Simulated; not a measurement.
Computed with DFT PBE, scalar-relativistic, plane waves, PAW. All cells share a 420 eV cutoff and Γ-centred k meshes spaced at most about 0.3 Å⁻¹ (about 0.25 or finer for metals, 2π included). Spin is collinear in cells that carry moments; the others ran without spin or lost their moments.

Temperature and zero-point effects are left out.

Compare these two cells of Sc₇As, each relaxed at this level.

A. (no moments)

```
Sc As
1.0
     7.22288    0.00000    0.00000
     0.00000    7.22288    0.00000
     0.00000    0.00000    3.54805
Sc As
7 1
Direct
  0.77688 0.77688 0.50000
  0.22312 0.22312 0.50000
  0.22312 0.77688 0.50000
  0.77688 0.22312 0.50000
  0.50000 0.00000 0.00000
  0.00000 0.50000 0.00000
  0.50000 0.50000 0.00000
  0.00000 0.00000 0.00000
```

B. (parallel moments up to 0.2 μB)

```
Sc As
1.0
     4.39116    0.00000    0.00000
     0.00000    4.39116    0.00000
     0.00000    0.00000    9.36183
Sc As
7 1
Direct
  0.00000 0.00000 0.50000
  0.50000 0.50000 0.50000
  0.00000 0.50000 0.76135
  0.50000 0.50000 0.00000
  0.50000 0.00000 0.76135
  0.00000 0.50000 0.23865
  0.50000 0.00000 0.23865
  0.00000 0.00000 0.00000
```

Task: Which is lower in energy, and by how much?

Result: They are level within the accuracy (3 meV/atom apart, with A the lower in these runs). A has Sc and As ordered on bcc sites, space group P4/mmm (No. 123), 23.1 Å³/atom and no gap on its mesh; B has Sc and As ordered on fcc sites, space group P4/mmm (No. 123), 22.6 Å³/atom and no gap. Counting Sc atoms around As (those within 1.25 times the shortest such distance or 1.15 times the sum of covalent radii), A has As 8 and B has As 12. Their magnetic states differ too. In A, around Sc on a site of symmetry m2m lie 2 As at 2.89 Å, 8 Sc at 3.12–3.34 Å and 2 Sc at 3.55 Å; Sc on a site of symmetry mmm is surrounded by 8 Sc at 3.12 Å, 4 Sc at 3.55–3.61 Å and 2 As at 3.61 Å; As is surrounded by 8 Sc at 2.89 Å, 2 As at 3.55 Å and 4 Sc at 3.61 Å; 1 more site not described. In B, around Sc on a site of symmetry 4/mmm lie 12 Sc at 3.11–3.29 Å; around Sc on a second site of symmetry 4/mmm lie 12 Sc at 3.11–3.29 Å; As has 12 Sc at 3.11–3.13 Å; 2 more sites not described. Both come from invented guesses.

For metals, differences of a few meV/atom aren't resolved. Another magnetic order may lie lower. Cells relaxed within their symmetry can be saddle points.
